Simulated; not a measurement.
All numbers below come from DFT PBE, scalar-relativistic, plane waves, PAW, and for the lanthanide a 4f-in-core norm-conserving potential. Settings: cutoff 690 eV, Γ-centred meshes spaced at most about 0.3 Å⁻¹, and about 0.25 Å⁻¹ or finer for metals (2π included), Gaussian smearing. No spin polarisation.

All energies are static (0 K, no zero-point motion).

Two relaxed structures of TmO4:

A.

Space group P4/mmm (No. 123). a = 4.627 Å, b = 4.627 Å, c = 4.084 Å, α = 90.00°, β = 90.00°, γ = 90.00°
| atom | site | symmetry | x | y | z |
| --- | --- | --- | --- | --- | --- |
| Tm | 1a | 4/mmm | 0.0000 | 0.0000 | 0.0000 |
| O | 4n | m2m. | 0.1497 | 0.5000 | 0.0000 |

B.

Space group I4/mmm (No. 139). a = 4.488 Å, b = 4.488 Å, c = 6.050 Å, α = 90.00°, β = 90.00°, γ = 90.00°
| atom | site | symmetry | x | y | z |
| --- | --- | --- | --- | --- | --- |
| Tm | 2a | 4/mmm | 0.0000 | 0.0000 | 0.0000 |
| O | 4c | mmm. | 0.0000 | 0.5000 | 0.0000 |
| O | 4e | 4mm | 0.0000 | 0.0000 | 0.3948 |

Task: Which is lower in energy, and by how much?

Result: B is lower, by 138 meV/atom. A has space group P4/mmm (No. 123), 17.5 Å³/atom and no gap on its mesh; B has space group I4/mmm (No. 139), 12.2 Å³/atom and no gap. Counting O atoms around Tm (those within 1.25 times the shortest such distance or 1.15 times the sum of covalent radii, 1.27 where that leaves under three), A has Tm 8 and B has Tm 6. A and B both hold O–O pairs. The denser one is the lower, and pressure would at first widen the difference. Both come from invented guesses.

In P4/mmm, I4/mmm an odd number of valence electrons (the lanthanide is held trivalent, its 4f shell in the core) allows no gap without spin; another valence of the lanthanide, a larger cell or a magnetic state could open one. A magnetic state wasn't ruled out in cells without spin, among them P4/mmm, I4/mmm. Cells relaxed within their symmetry can be saddle points.

The lanthanide is trivalent by construction, without f bands, f moments or other valences.
